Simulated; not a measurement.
A calculation with the unnamed code. Plane-wave DFT: natural occupations of the f shells on orthogonalised atomic orbitals at the end of the run, rising, by spin; atoms or cell relaxed as the task says.

```
cell
1.0
     6.4894   -6.4894   -6.4894
    -6.4894   -6.4894    6.4894
    -6.4894    6.4894   -6.4894
Sm La Te
1 15 16
Direct
  0.2500 0.5012 0.7465
  0.2500 0.7500 0.5000
  0.2500 0.0000 0.2500
  0.0000 0.5000 0.0000
  0.2500 0.2500 0.0000
  0.0000 0.7500 0.7500
  0.0000 0.0000 0.5000
  0.7500 0.5000 0.2500
  0.0000 0.2500 0.2500
  0.7500 0.7500 0.0000
  0.7500 0.0000 0.7500
  0.5000 0.5000 0.5000
  0.7500 0.2500 0.5000
  0.5000 0.7500 0.2500
  0.5000 0.0000 0.0000
  0.5000 0.2500 0.7500
  0.2534 0.2486 0.4988
  0.2500 0.5000 0.2500
  0.2512 0.7517 0.0063
  0.0056 0.2548 0.7504
  0.2500 0.0000 0.7500
  0.9946 0.4934 0.5001
  0.0000 0.7500 0.2500
  0.7500 0.2500 0.0000
  0.0000 0.0000 0.0000
  0.7500 0.5000 0.7500
  0.7500 0.7500 0.5000
  0.5000 0.2500 0.2500
  0.7500 0.0000 0.2500
  0.4985 0.4956 0.9989
  0.5029 0.7494 0.7499
  0.5000 0.0000 0.5000
```

Starting moments (μB): Sm 5; others 0.

| quantity | value |
| --- | --- |
| cell charge | 0 e |
| spin | collinear |
| scf start | searched state |
| lower state search | off |
| functional | PBE |
| wave cutoff | 420 eV |
| k mesh | 2, 2, 2 |
| k shift | 0.5, 0.5, 0.5 mesh steps |
| gaussian smearing | 0.05 eV |
| task | relax atoms |

Q: How are the f shells occupied at the end?

A: 

| shell atom | shell element | shell spin | shell occupation 1 (e) | shell occupation 2 (e) | shell occupation 3 (e) | shell occupation 4 (e) | shell occupation 5 (e) | shell occupation 6 (e) | shell occupation 7 (e) |
| --- | --- | --- | --- | --- | --- | --- | --- | --- | --- |
| 1 | Sm | up | 0.38 | 0.84 | 0.84 | 0.84 | 0.98 | 0.98 | 0.98 |
| 1 | Sm | down | 0 | 0 | 0 | 0 | 0.01 | 0.01 | 0.01 |

Caveats: 4f shell without a U, which puts 4f levels too near the Fermi level; occupations loosely converged; open f or d shells may hold a state above the lowest; the supercell is small; a known weakness of the program can leave open 4f or 5f shells on a higher state.

Wall time of the runs: PBE cell relaxation (2 atoms), 1 s; PBE single point (32 atoms), 4.5 s; PBE relaxation (32 atoms), 3.1 min. They ran on 8 threads of AMD EPYC 9R45 (Zen 5). Launch command: `dft run input.yaml --threads 8 --pin off --max-ram 14336MiB --backend cpu --events-out ev --progress --plain --runs-dir out`. This isn't a like-for-like benchmark. The hosts were shared, so the times are rough. The program was a development build.
